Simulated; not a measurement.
System: EuN (rock salt type), 2 atoms in the cell.

Theory: PBE, all-electron LAPW, point nucleus (development build).

k-mesh 8×8×8 Γ-centred; Fermi–Dirac smearing of 0.1 eV; no spin polarisation; no spin–orbit coupling.

```yaml
crystal:
  lattice:
    - [0.00000, 2.50500, 2.50500]
    - [2.50500, 0.00000, 2.50500]
    - [2.50500, 2.50500, 0.00000]
  atoms:
    - { symbol: Eu, position: [0.00000, 0.00000, 0.00000] }
    - { symbol: N, position: [0.50000, 0.50000, 0.50000] }
```
Lattice in Å, positions in fractions of it.

(1) What pressure does the calculation give?

## Answers

(1) The pressure is -7.17 GPa, so at these settings the cell is stretched and would shrink.

The k-mesh is modest, so these values aren't fully converged in k. The open f shell is treated without spin here, so this is a model state and not the ground state.
